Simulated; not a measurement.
**Equation of state of platinum, bcc**

Method: DFT, PBEsol, plane waves (420 eV) with PAW, scalar-relativistic. (PAW data from PBE, frozen cores regenerated.)

The cell is scaled uniformly from the relaxed one, with fractional coordinates and shape fixed. Energies are extrapolated to zero smearing, pressures are those at the given smearing. Magnetic state: spin not included.

| V (Å³/atom) | E − E₀ (meV/atom) | P (GPa) |
| --- | --- | --- |
| 13.399 | 243.3 | 49.30 |
| 14.008 | 97.8 | 28.62 |
| 14.617 | 21.8 | 12.52 |
| 15.227 | 0.0 | 0.01 |
| 15.836 | 20.1 | -9.69 |
| 16.445 | 72.9 | -17.18 |
| 17.054 | 150.7 | -22.92 |

**Question.** Fit a third-order Birch-Murnaghan equation.

**Answer.** V₀ = 15.21 Å³/atom, B₀ = 276 GPa, B₀′ = 5.3.

Timing: 7 timed runs behind this (PBEsol equation of state) took 0.72 to 0.99 s of wall time each (median 0.76 s), on 2 threads of Arm Neoverse V2. The hosts were shared with other jobs. The program was a development build.
